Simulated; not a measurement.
# CdCO3: a short molecular-dynamics run

A trajectory of CdCO3, a randomly packed cell with 10 atoms that was not relaxed first: 20 steps of 1.5 fs at constant energy, with velocities drawn for 1200 K.

All numbers below are computed with an electronic-structure code (DFT PBE, plane waves, PAW, scalar-relativistic, no spin polarisation).

**1. The structure to begin with**

The cell holds 10 atoms (C2Cd2O6): a = 5.098 Å, b = 5.631 Å, c = 4.961 Å, α = 96.68°, β = 83.66°, γ = 64.54°.

Coordinates:

```
CELL_PARAMETERS angstrom
5.05232 0.67657 0.06932
1.74537 5.28920 -0.82861
0.48545 -0.00129 4.93721
ATOMIC_POSITIONS crystal
Cd 0.42395 0.72373 0.16742
Cd 0.79190 0.17796 0.33161
C 0.60665 0.25248 0.86014
C 0.26833 0.19896 0.47018
O 0.29622 0.54516 0.61304
O 0.19411 0.93278 0.68246
O 0.64355 0.87466 0.77752
O 0.24860 0.18036 0.98426
O 0.85761 0.70863 0.39714
O 0.95949 0.70321 0.99671
```

**2. The run**

File input.yaml:

```yaml
crystal:
  lattice:
    - [5.052321, 0.676567, 0.069325]
    - [1.745369, 5.289198, -0.828609]
    - [0.485451, -0.001286, 4.937209]
  atoms:
    - { symbol: Cd, position: [0.42395, 0.723731, 0.167425] }
    - { symbol: Cd, position: [0.791902, 0.177957, 0.331607] }
    - { symbol: C, position: [0.606647, 0.252477, 0.860138] }
    - { symbol: C, position: [0.268328, 0.198962, 0.470177] }
    - { symbol: O, position: [0.296219, 0.54516, 0.61304] }
    - { symbol: O, position: [0.194107, 0.932785, 0.682459] }
    - { symbol: O, position: [0.643549, 0.874658, 0.777523] }
    - { symbol: O, position: [0.248595, 0.180356, 0.984259] }
    - { symbol: O, position: [0.857614, 0.708627, 0.397136] }
    - { symbol: O, position: [0.959495, 0.703208, 0.996714] }
kpoints:
  mp_grid: { grid: [3, 3, 3] }
magnetization:
  spin_polarized: false
scf:
  occupations: { method: cold, width: 0.15 }
hamiltonian:
  pseudopotentials: { kind: paw }
  xc: pbe
basis:
  ecutwfc: 420
md:
  timestep: 1.5
  n_steps: 20
  ensemble: nve
  temperature: 1200.0
  initial_velocities: maxwell_boltzmann
  seed: 865121
```

On the command line:

```sh
$ dft run input.yaml --threads 2 --pin off --max-ram 2560MiB --backend cpu --events-out ev --progress --plain --runs-dir out
```

The log of the run:

```text
Warning: md: disabling space-group detection — thermal motion breaks the input geometry's symmetry, so no spatial operation reduces the k-mesh or symmetrises the density; time reversal is kept, so that k and −k are solved as one point where they differ and the mesh holds both, and exact exchange and, on two spinor components, a DFT+U term hold to it where the run has them: on two components no moment then forms, and a state that bears one, which a typed moment (crystal.atoms[].spin; refused beside efield: under a hybrid functional) reaches, can lie lower, under hf by electronvolts; crystal.symmetry.detect: false (a key that needs symmetry detection or time reversal refuses this as the deck is read) with time_reversal: false beside it drops time reversal too
Warning: RAYON_NUM_THREADS=2 ignored (pool sized by the plan → 2); use --threads N
Engine: dft, aarch64-unknown-linux-gnu
Pseudopotentials: kind: paw
Pseudopotential: Cd, paw, valence charge 20, recommended cutoff 420 eV (normal), Cd.paw
Pseudopotential: C, paw, valence charge 4, recommended cutoff 420 eV (normal), C.paw
Pseudopotential: O, paw, valence charge 6, recommended cutoff 420 eV (normal), O.paw
Functional definition: PBE
  parameter kappa = 0.804
  parameter beta = 0.06672455060314922
  exchange = pbe_x(kappa = kappa, mu = beta*pi^2/3)
  correlation = pbe_c(beta = beta)
Crystal: 10 atoms, lattice volume = 125.650 Å³
Basis set: ecut = 420 eV, 2477 PW (Γ), exchange–correlation on 72×80×72 points (8 copies of the dense FFT grid, shifted against one another)
Bands: 52, of which v1, the nominal top of the filled ones, is band 42 counted from 1 (41 counted from 0)
Symmetry: 1 space group operations
k-points: 14 of 27 (time reversal used)
Non-local potential: Cd, projectors of the file, l = 0: 3, l = 1: 2, l = 2: 2, l = 3: 1
Non-local potential: C, projectors of the file, l = 0: 2, l = 1: 2, l = 2: 1
Non-local potential: O, projectors of the file, l = 0: 2, l = 1: 2, l = 2: 1
PAW form: soft (Blöchl's): semilocal exchange-correlation on the pseudo side does not see the compensation charge
PAW one-centre angular grid: Cd, 590 points (default); XC on 64 Gauss nodes
PAW one-centre angular grid: C, 110 points (default); XC on 64 Gauss nodes
PAW one-centre angular grid: O, 110 points (default); XC on 64 Gauss nodes
Initial density: superposition of atomic densities (neutral atoms: chi_scale 0, normalization atom), corrected by the library's trained network
Initial wavefunctions: pseudopotential atomic-orbital guess
Functional: x = pbe(κ = 0.804, μ = 0.2195149727645171), c = pbe(β = 0.06672455060314922)
SCF iter   1: F=—  HF=-20384.080709 eV  |F-HF|=—  |Δ(HF+E_count)|=         —  Δρ=1.07e-2  dr2=9.60e-2  ethr=1.77e-3  ⟨swp⟩=5.3  Hψ=2284  notcnv=0
preconditioner: auto → LDOS  [metal: Δε(μ)=0.016 eV  Ē_g=8.993 eV  σ=0.150 eV  W_gap=0.07  n_scr=32 (ndim 8)  ℏωp=27.3 eV  f_vac=0.025  D(μ)=4.71/eV (n_scr^D=34)  β→1.0]
SCF iter   2: F=—  HF=-20384.070068 eV  |F-HF|=—  |Δ(HF+E_count)|=   1.06e-2  S|Δr|=    0.00e0  Δρ=4.62e-3  dr2=1.46e-2  ethr=1.14e-4  ⟨swp⟩=2.0  Hψ=1317  notcnv=0
SCF iter   3: F=—  HF=-20384.068540 eV  |F-HF|=—  |Δ(HF+E_count)|=   1.53e-3  S|Δr|=    0.00e0  Δρ=1.80e-3  dr2=6.29e-3  ethr=1.74e-5  ⟨swp⟩=2.2  Hψ=1089  notcnv=0
SCF iter   4: F=—  HF=-20384.067937 eV  |F-HF|=—  |Δ(HF+E_count)|=   6.03e-4  S|Δr|=    0.00e0  Δρ=8.12e-4  dr2=5.28e-4  ethr=7.48e-6  ⟨swp⟩=1.1  Hψ=735  notcnv=0
SCF iter   5: F=—  HF=-20384.067864 eV  |F-HF|=—  |Δ(HF+E_count)|=   7.33e-5  S|Δr|=    0.00e0  Δρ=2.73e-4  dr2=1.23e-4  ethr=6.28e-7  ⟨swp⟩=2.9  Hψ=1266  notcnv=0
SCF iter   6: F=—  HF=-20384.067847 eV  |F-HF|=—  |Δ(HF+E_count)|=   1.67e-5  S|Δr|=    0.00e0  Δρ=6.96e-5  dr2=5.43e-6  ethr=1.47e-7  ⟨swp⟩=2.4  Hψ=1215  notcnv=0
SCF iter   7: F=—  HF=-20384.067872 eV  |F-HF|=—  |Δ(HF+E_count)|=   2.49e-5  S|Δr|=    0.00e0  Δρ=2.32e-5  dr2=5.55e-7  ethr=6.47e-9  ⟨swp⟩=2.0  Hψ=1121  notcnv=0
SCF iter   8: F=—  HF=-20384.067872 eV  |F-HF|=—  |Δ(HF+E_count)|=   5.35e-8  S|Δr|=    0.00e0  Δρ=7.06e-6  dr2=5.13e-8  ethr=6.61e-10  ⟨swp⟩=2.1  Hψ=1196  notcnv=0
SCF iter   9: F=-20384.067872 eV  HF=-20384.067872 eV  |F-HF|=1.36e-9  |Δ(HF+E_count)|=   1.31e-8  S|Δr|=    0.00e0  Δρ=2.00e-6  dr2=4.06e-9  ethr=1.19e-11  ⟨swp⟩=4.0  Hψ=2345  notcnv=0
SCF 1 converged in 9 iterations: F = -20384.067872 eV  dr2 = 4.06e-9
md step     0: t =     0.00 fs  T =  1200.0 K  F+E_penalty+E_count = -20384.06787201 eV  E_kin = 1.396008 eV  conserved = -20382.67186402 eV  (9 SCF iters)
[... 13 lines left out ...]
md step     1: t =     1.50 fs  T =  1257.6 K  F+E_penalty+E_count = -20384.13458351 eV  E_kin = 1.463038 eV  conserved = -20382.67154527 eV  (8 SCF iters)
[... 11 lines left out ...]
md step     2: t =     3.00 fs  T =  1379.5 K  F+E_penalty+E_count = -20384.27573195 eV  E_kin = 1.604784 eV  conserved = -20382.67094785 eV  (8 SCF iters)
[... 1 line left out ...]
md step     3: t =     4.50 fs  T =  1574.5 K  F+E_penalty+E_count = -20384.50168815 eV  E_kin = 1.831698 eV  conserved = -20382.66998988 eV  (8 SCF iters)
md step     4: t =     6.00 fs  T =  1856.8 K  F+E_penalty+E_count = -20384.82871286 eV  E_kin = 2.160133 eV  conserved = -20382.66857983 eV  (8 SCF iters)
md step     5: t =     7.50 fs  T =  2246.7 K  F+E_penalty+E_count = -20385.28038022 eV  E_kin = 2.613678 eV  conserved = -20382.66670260 eV  (6 SCF iters)
md step     6: t =     9.00 fs  T =  2770.5 K  F+E_penalty+E_count = -20385.88783453 eV  E_kin = 3.223080 eV  conserved = -20382.66475427 eV  (6 SCF iters)
md step     7: t =    10.50 fs  T =  3455.0 K  F+E_penalty+E_count = -20386.68389552 eV  E_kin = 4.019353 eV  conserved = -20382.66454267 eV  (6 SCF iters)
md step     8: t =    12.00 fs  T =  4303.2 K  F+E_penalty+E_count = -20387.67716470 eV  E_kin = 5.006029 eV  conserved = -20382.67113551 eV  (7 SCF iters)
md step     9: t =    13.50 fs  T =  5236.8 K  F+E_penalty+E_count = -20388.78431142 eV  E_kin = 6.092133 eV  conserved = -20382.69217801 eV  (8 SCF iters)
md step    10: t =    15.00 fs  T =  6056.1 K  F+E_penalty+E_count = -20389.75758134 eV  E_kin = 7.045298 eV  conserved = -20382.71228384 eV  (12 SCF iters)
md step    11: t =    16.50 fs  T =  6590.3 K  F+E_penalty+E_count = -20390.37133228 eV  E_kin = 7.666804 eV  conserved = -20382.70452799 eV  (12 SCF iters)
md step    12: t =    18.00 fs  T =  6946.4 K  F+E_penalty+E_count = -20390.74977610 eV  E_kin = 8.081078 eV  conserved = -20382.66869804 eV  (11 SCF iters)
md step    13: t =    19.50 fs  T =  7647.9 K  F+E_penalty+E_count = -20391.54123082 eV  E_kin = 8.897089 eV  conserved = -20382.64414207 eV  (13 SCF iters)
md step    14: t =    21.00 fs  T =  8810.4 K  F+E_penalty+E_count = -20392.96108016 eV  E_kin = 10.249484 eV  conserved = -20382.71159584 eV  (13 SCF iters)
md step    15: t =    22.50 fs  T =  9916.8 K  F+E_penalty+E_count = -20394.24277557 eV  E_kin = 11.536576 eV  conserved = -20382.70619956 eV  (12 SCF iters)
md step    16: t =    24.00 fs  T = 10781.1 K  F+E_penalty+E_count = -20395.28025395 eV  E_kin = 12.542086 eV  conserved = -20382.73816839 eV  (13 SCF iters)
md step    17: t =    25.50 fs  T = 11221.2 K  F+E_penalty+E_count = -20395.77775496 eV  E_kin = 13.054102 eV  conserved = -20382.72365269 eV  (13 SCF iters)
md step    18: t =    27.00 fs  T = 11295.2 K  F+E_penalty+E_count = -20395.83193810 eV  E_kin = 13.140136 eV  conserved = -20382.69180197 eV  (12 SCF iters)
md step    19: t =    28.50 fs  T = 11271.4 K  F+E_penalty+E_count = -20395.79468774 eV  E_kin = 13.112524 eV  conserved = -20382.68216345 eV  (11 SCF iters)
[... 15 lines left out ...]
md step    20: t =    30.00 fs  T = 11281.5 K  F+E_penalty+E_count = -20395.80551400 eV  E_kin = 13.124229 eV  conserved = -20382.68128465 eV  (12 SCF iters)
SCF converged after 12 iterations
Stability not checked: this state was not tested for a lower state beside it, because cold or Methfessel-Paxton smearing, or corrected tetrahedra, fill the levels in a way that the test cannot read (fill_not_monotonic; see scf.lower_state_search)
Free energy (F): -20395.805514 eV
Harris-Foulkes:  -20395.805514 eV  (|F-HF|=2.96e-9)
Internal energy: -20395.819134 eV  (E = F + TS)
E sigma→0 (E₀):  -20395.810054 eV
Entropy (-TS):   0.013620 eV (1.362 meV/atom)
Fermi energy:    7.185937 eV
Step filling:    the computed levels leave a gap of 0.0093 eV = 0.1 smearing widths at the electron count; against every level under it full and every level over it empty, smearing changes F+E_penalty+E_count by +1.073 meV and its σ→0 estimate by -3.468 meV
--- Per-component energies (eV) ---
  E_band       = -1112.225368
  E_kinetic    = 2197.705139
  E_local      = -9900.402586  (includes V_loc(G=0)·N_el)
  E_nonlocal   = 411.557480
  E_hartree    = 4294.082198
  E_xc         = -878.531304
  E_vxc        = -1108.823012  (∫ρ·V_xc dr)
  E_paw        = -9306.298943  (= ΣΔE_a)
  E_vpaw       = -1300.442614  (= ΣTr[D̂ρ^β])
  E_aug_tail   = 0.013683  (compensation charges beyond the density's cutoff)
  E_ewald      = -7213.944803
  E_smearing   = 0.013620  (= −TS)
  E_closure    = -0.000000  (closes the sum)
  Σ components = -20395.805514   (vs F -20395.805514, Δ=0.00e0)
--- Forces (eV/Å), atoms counted from 1 ---
  atom   1  Cd    -0.89364398    -0.82125325    -0.77354787
  atom   2  Cd     0.61349141     2.08649102     0.75279534
  atom   3  C      4.34905482     0.24960695    -2.35566314
  atom   4  C      0.07511328     1.02359457    -0.60299137
  atom   5  O     -3.05622793    -5.67414024     0.90925323
  atom   6  O      1.41157332     6.44087269    -0.30115608
  atom   7  O     -4.39253527     4.64351367     3.62190858
  atom   8  O      0.71217931    -6.30707327    -0.95885331
  atom   9  O      0.16845996    -0.96319229    -0.18228049
  atom  10  O      1.01261853    -0.67841242    -0.10943713
  max |Σ_I F_I| component: 8.34e-5 eV/Å
--- MD trajectory: 20 steps, t = 0.0 → 30.0 fs ---
  final state: T = 11281.5 K   F+E_penalty+E_count = -20395.80551400 eV   E_kin = 13.124229 eV
  conserved energy: peak-to-peak 9.403e-2 eV (9.403e-3 eV/atom) over 30.0 fs
```

Run time: 83 s. Hardware: 2 threads of Arm Neoverse V2, shared host; peak memory 0.43 GiB.

**3. What the atoms did**

One step in 2; energies are changes from step 0; msd is the mean square displacement from the start, the centre of mass held:

```csv
time (fs),T (K),potential energy change (meV/atom),total energy change (meV/atom),msd C (Å²),msd O (Å²),msd Cd (Å²)
0.0,1200,0.0,0.00,0.000,0.000,0.000
3.0,1379,-20.8,0.09,0.004,0.001,0.000
6.0,1857,-76.1,0.33,0.021,0.006,0.000
9.0,2771,-182.0,0.71,0.060,0.014,0.001
12.0,4303,-360.9,0.07,0.138,0.028,0.001
15.0,6056,-569.0,-4.04,0.280,0.052,0.002
18.0,6946,-668.2,0.32,0.491,0.088,0.002
21.0,8810,-889.3,-3.97,0.733,0.139,0.003
24.0,10781,-1121.2,-6.63,1.016,0.218,0.004
27.0,11295,-1176.4,-1.99,1.353,0.335,0.005
30.0,11282,-1173.8,-0.94,1.709,0.485,0.006
```

time (fs), T (K) and a bar:
```
      0.0       1200 
      1.5       1258 
      3.0       1379 #
      4.5       1575 #
      6.0       1857 ##
      7.5       2247 ###
      9.0       2771 #####
     10.5       3455 #######
     12.0       4303 #########
     13.5       5237 ############
     15.0       6056 ##############
     16.5       6590 ################
     18.0       6946 #################
     19.5       7648 ###################
     21.0       8810 #######################
     22.5       9917 ##########################
     24.0      10781 ############################
     25.5      11221 ##############################
     27.0      11295 ##############################
     28.5      11271 ##############################
     30.0      11282 ##############################
```

Bonds that form or break, judged by distance (formed within 1.15 times the sum of covalent radii and held on average over 10 fs, broken when stretched by half; pairs already stretched at the start don't count as bonds):

```csv
time (fs),bond,event
12.0,C3–O7,forms
13.5,C3–O8,forms
```

**4. Snapshots as a file**

Positions (Å) and forces (eV/Å):

```xyz
10
Lattice="5.052 0.677 0.069 1.745 5.289 -0.829 0.485 -0.001 4.937" Properties=species:S:1:pos:R:3:forces:R:3 pbc="T T T" time_fs=3.0 T=1379 dE=-0.2079
Cd    3.482    4.110    0.254    0.254   -0.024    0.011
Cd    4.472    1.477    1.534   -0.161   -0.107    0.415
C     3.923    1.668    4.112   -3.159   -2.610    0.185
C     1.941    1.243    2.217   -0.200    0.488    0.400
O     2.744    3.103    2.593    0.681   -1.784   -0.358
O     2.983    5.041    2.616   -0.146    0.905   -1.858
O     5.134    5.075    3.165    2.654    0.740    0.407
O     2.081    1.158    4.722    1.668    1.311    0.718
O     5.742    4.322    1.450   -1.255    0.570   -0.808
O     6.557    4.403    4.415   -0.336    0.510    0.888
10
Lattice="5.052 0.677 0.069 1.745 5.289 -0.829 0.485 -0.001 4.937" Properties=species:S:1:pos:R:3:forces:R:3 pbc="T T T" time_fs=7.5 T=2247 dE=-1.2125
Cd    3.476    4.103    0.251    0.175    0.030    0.101
Cd    4.470    1.478    1.519   -0.116   -0.122    0.483
C     3.877    1.517    4.164   -4.517   -3.415    0.572
C     1.952    1.264    2.285   -0.289    0.458    0.494
O     2.749    3.114    2.585    0.816   -1.786   -0.565
O     3.047    5.016    2.607   -0.470    0.824   -1.970
O     5.128    5.105    3.178    3.063    1.267    0.312
O     2.148    1.227    4.722    2.448    1.836    0.390
O     5.698    4.318    1.467   -1.108    0.500   -1.037
O     6.552    4.462    4.440   -0.002    0.407    1.221
10
Lattice="5.052 0.677 0.069 1.745 5.289 -0.829 0.485 -0.001 4.937" Properties=species:S:1:pos:R:3:forces:R:3 pbc="T T T" time_fs=12.0 T=4303 dE=-3.6093
Cd    3.470    4.097    0.249    0.005    0.006    0.215
Cd    4.468    1.478    1.505    0.013   -0.085    0.543
C     3.757    1.311    4.226   -5.945   -3.785    1.159
C     1.958    1.293    2.361   -0.404    0.458    0.702
O     2.763    3.104    2.570    0.748   -2.438   -0.832
O     3.104    5.001    2.573   -0.684    1.311   -2.331
O     5.160    5.151    3.195    3.295    1.846    0.312
O     2.246    1.318    4.726    3.231    2.141    0.117
O     5.641    4.321    1.471   -0.711    0.291   -1.841
O     6.547    4.526    4.480    0.452    0.254    1.955
10
Lattice="5.052 0.677 0.069 1.745 5.289 -0.829 0.485 -0.001 4.937" Properties=species:S:1:pos:R:3:forces:R:3 pbc="T T T" time_fs=15.0 T=6056 dE=-5.6897
Cd    3.466    4.092    0.247   -0.184   -0.177    0.208
Cd    4.467    1.479    1.496    0.051    0.000    0.422
C     3.626    1.140    4.277   -4.188   -0.178    1.681
C     1.959    1.316    2.417   -0.462    0.564    0.810
O     2.778    3.080    2.555    0.483   -2.974   -0.890
O     3.138    4.999    2.535   -0.666    1.889   -2.216
O     5.204    5.193    3.209    2.434   -1.302   -0.483
O     2.331    1.393    4.730    1.684    2.301    0.350
O     5.598    4.325    1.462   -0.191   -0.036   -3.045
O     6.546    4.570    4.519    1.038   -0.087    3.163
10
Lattice="5.052 0.677 0.069 1.745 5.289 -0.829 0.485 -0.001 4.937" Properties=species:S:1:pos:R:3:forces:R:3 pbc="T T T" time_fs=18.0 T=6946 dE=-6.6819
Cd    3.462    4.087    0.246   -0.517   -0.253    0.529
Cd    4.465    1.479    1.487    0.314   -0.011    0.717
C     3.464    0.972    4.341   -3.470   10.042    3.719
C     1.956    1.344    2.480   -0.872    0.480    0.119
O     2.796    3.041    2.535    0.343   -4.225   -0.474
O     3.168    5.008    2.485   -0.410    3.247   -1.686
O     5.261    5.224    3.218    3.623  -13.362   -5.510
O     2.425    1.482    4.736   -1.037    4.559    1.903
O     5.554    4.328    1.436    0.134   -0.424   -4.526
O     6.551    4.614    4.576    1.892   -0.054    5.208
10
Lattice="5.052 0.677 0.069 1.745 5.289 -0.829 0.485 -0.001 4.937" Properties=species:S:1:pos:R:3:forces:R:3 pbc="T T T" time_fs=22.5 T=9917 dE=-10.1749
Cd    3.456    4.080    0.244   -0.710   -0.308    0.761
Cd    4.464    1.479    1.475    0.779    0.328    1.305
C     3.184    0.824    4.477    4.346   -7.208   -3.181
C     1.939    1.390    2.571   -1.564    0.052   -1.627
O     2.825    2.937    2.502   -0.196   -4.987    0.299
O     3.209    5.056    2.393   -0.429    4.407   -1.212
O     5.386    5.152    3.180    0.482    0.386   -0.167
O     2.547    1.668    4.769   -5.090    8.011    3.750
O     5.490    4.329    1.351    0.220   -0.746   -4.837
O     6.578    4.679    4.714    2.161    0.066    4.910
10
Lattice="5.052 0.677 0.069 1.745 5.289 -0.829 0.485 -0.001 4.937" Properties=species:S:1:pos:R:3:forces:R:3 pbc="T T T" time_fs=27.0 T=11295 dE=-11.7641
Cd    3.448    4.072    0.244   -0.776   -0.392   -0.048
Cd    4.464    1.480    1.465    0.743    1.215    1.134
C     2.946    0.632    4.584    2.536    0.111   -2.268
C     1.898    1.439    2.639   -1.508    0.971   -1.256
O     2.851    2.773    2.471   -1.263   -5.474    0.497
O     3.246    5.158    2.288    0.775    5.253   -0.169
O     5.519    5.061    3.132   -3.903    5.333    3.443
O     2.627    1.918    4.837    1.461   -6.115   -0.934
O     5.428    4.321    1.209    0.547   -0.678   -2.893
O     6.631    4.745    4.909    1.388   -0.222    2.496
10
Lattice="5.052 0.677 0.069 1.745 5.289 -0.829 0.485 -0.001 4.937" Properties=species:S:1:pos:R:3:forces:R:3 pbc="T T T" time_fs=30.0 T=11282 dE=-11.7376
Cd    3.441    4.067    0.244   -0.894   -0.821   -0.774
Cd    4.465    1.482    1.460    0.613    2.086    0.753
C     2.812    0.494    4.632    4.349    0.250   -2.356
C     1.856    1.479    2.672    0.075    1.024   -0.603
O     2.861    2.627    2.454   -3.056   -5.674    0.909
O     3.275    5.261    2.215    1.412    6.441   -0.301
O     5.583    5.034    3.123   -4.393    4.644    3.622
O     2.686    2.057    4.879    0.712   -6.307   -0.959
O     5.390    4.311    1.093    0.168   -0.963   -0.182
O     6.677    4.788    5.058    1.013   -0.678   -0.109
```

**5. Summary of results**

| quantity | value |
| --- | --- |
| length | 20 steps of 1.5 fs |
| temperature, first and last step | 1200 and 11282 K |
| temperature, second half | mean 9256 K, from 6056 to 11295 K |
| potential energy, second half | -940 meV/atom from the start |
| largest change of the total energy | 6.63 meV/atom |
| mean square displacement, second half | C 0.923, O 0.213, Cd 0.004 Å² |

In words: The temperature starts at 1200 K and averages 9256 K in the second half, where it ranges from 6056 to 11295 K; the start was no minimum (force components up to 2.7 eV/Å), and the potential energy that it sheds (940 meV/atom) turns into motion. The total energy strays from its start by at most 6.63 meV/atom, 0.9 % of the mean kinetic energy, so a step of 1.5 fs is short enough over this time. The bonding pattern changes, first at 12.0 fs: C3–O7 forms. Over the second half C atoms stand 1.0 Å (root mean square) from where they began, and the farthest move is 1.8 Å. Averages from a run of 30 fs with 10 atoms are rough. The k-mesh is coarse for this cell.
